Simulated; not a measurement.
What DFT gives for CdPSe$_{3}$

```
CELL_PARAMETERS angstrom
3.28547 5.69060 0.00000
-3.28547 5.69060 0.00000
-3.28547 1.89686 6.85881
ATOMIC_POSITIONS crystal
Cd 0.32910 0.34180 0.98730
Cd 0.67128 0.65744 0.01394
P 0.05670 0.88660 0.17000
P 0.94240 0.11520 0.82710
Se 0.76510 0.13620 0.26030
Se 0.09870 0.50480 0.26030
Se 0.39650 0.83840 0.26030
Se 0.23030 0.86480 0.74130
Se 0.90490 0.48900 0.74130
Se 0.60610 0.16360 0.74130
```

Level: PBE, no spin polarisation; 420 eV; 5×5×5 Γ-centred mesh; fermi-dirac occupations (width 0.1 eV); the program, fixed geometry.

Is there a gap, and of what kind?

The gap is 1.06 eV, indirect (the least direct gap found is 1.44 eV).

What is the character of the valence top and the conduction bottom?

Within 0.7 eV of the edges, the states project mainly on Se p (93 %) below the gap and on Cd s (35 %) and Se p (30 %) above it.

Where is the largest force?

The largest is on P4: 1.51 eV/Å, components (0.00, 0.00, 1.51). It makes 106° with the line to a nearest neighbour, Se8 at 2.13 Å.

Which element gives electrons and which takes them?

Bader charges in e: Cd +0.75, P +0.39 to +0.44, Se -0.39. In the mean Cd gives up most and Se takes most.

What does the stress say?

The pressure is 2.8 GPa (compression positive), so with the atoms held at these fractions the cell would first expand; the forces are large, so a full relaxation may end otherwise. The principal stresses 1.0, 3.8, 3.8 GPa differ, so its shape would change too.

Origin: a known structure type with other elements, at an estimated volume, so it need not be a known compound. Caveats: atoms or cell far from equilibrium.

Time and hardware: the run behind this (10 atoms in its input) took 3.6 min (wall time) on one thread (processor not recorded). The program was a development build.
